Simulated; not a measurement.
GdTl3 (AuCu3-type structure)

Computed with an electronic-structure code (plane waves, PAW, 420 eV cutoff): PBE+U (U_eff = 6 eV on Gd 4f), scalar-relativistic, collinear spin, 6×6×3 k-mesh, Gaussian smearing of 0.05 eV. The datasets are the program's generated set soft_2.

```
CELL_PARAMETERS angstrom
4.80525 0.00000 0.00000
0.00000 4.80525 0.00000
0.00000 0.00000 9.61050
ATOMIC_POSITIONS crystal
Gd 0.00000 0.00000 0.00000
Tl 0.00000 0.50000 0.25000
Tl 0.50000 0.50000 0.00000
Tl 0.50000 0.00000 0.25000
Gd 0.00000 0.00000 0.50000
Tl 0.00000 0.50000 0.75000
Tl 0.50000 0.50000 0.50000
Tl 0.50000 0.00000 0.75000
```

The compound is reported in the structure type of the start.

Magnetic state: antiferromagnetic, site spin moments Gd 7.22, -7.22 μB.

The geometry was relaxed with PBE+U and stays fixed; the gap of the first row includes a band path, the others are on their meshes. A negative pressure means that the level wants a smaller cell.

```csv
level,k-mesh,gap (eV),P (GPa),largest spin moment (μB),f electrons (Löwdin)
PBE+U (U_eff = 6 eV on Gd 4f),6×6×3,metal,0.0,7.22,7.01
```

Q: Give the gap, the largest spin moment and the pressure for PBE+U (U_eff = 7 eV on Gd 4f) (6×6×3).

A: Gap zero (metallic), pressure 0.0 GPa, largest spin moment 7.23 μB.

Q: Give the gap, the largest spin moment and the pressure for PBE+U (U_eff = 3 eV on Gd 4f) (6×6×3).

A: Gap zero (metallic), pressure -0.1 GPa, largest spin moment 7.19 μB.

Q: And under PBE+U (U_eff = 2 eV on Gd 4f) (6×6×3): gap, the largest spin moment, pressure?

A: Gap zero (metallic), pressure -0.1 GPa, largest spin moment 7.16 μB.

**Reading the ladder.**

From U = 2 to 7 eV on Gd the pressure goes from -0.1 to 0.0 GPa, the crystal stays metallic, and the largest spin moment goes from 7.16 to 7.23 μB.

No row holds spin–orbit coupling, which matters for elements this heavy.

The run wasn't fully tested for a lower electronic state.

Pressures are a third of the stress tensor's trace.

The results describe a metal with trivalent Gd: the 4f count of 7.01 corresponds to a half-filled shell, whose exchange splitting keeps the seven electrons parallel. The site moment of 7.22 μB slightly exceeds the pure 4f value, probably because the local f spin polarizes the Gd 5d states. Raising U moves the occupied and empty 4f levels further apart. This suggests less mixing of minority-spin 4f character into the valence states, consistent with the small, steady rise in moment.

The pressure barely responds because the 4f shell is compact and takes little part in cohesion, which rests mainly on Tl 6p and Gd 5d and 6s electrons. These broad bands also account for the metallic state, which a correction acting on the 4f shell alone has little means of removing. The weak dependence on U therefore supports a robust local moment and cell volume, but it doesn't validate the 4f level positions or the exchange coupling between Gd layers, both of which can be far more sensitive to U.

Timing: 11 of the runs behind this (inputs of 8 atoms) took 23 s to 2.9 min of wall time each (median 41 s), on 2 threads of Arm Neoverse V2. For example: PBE+U single point (3 runs), 23 to 41 s each; PBE+U fixed-volume relaxation (7 runs), 36 to 45 s each. Launch command: `dft run input.yaml --threads 2 --pin off --max-ram 2662MiB --backend cpu --events-out ev --progress --plain --runs-dir out`. The times give a sense of scale, and aren't a controlled comparison. The hosts were shared, so the times are rough. The program was a development build.
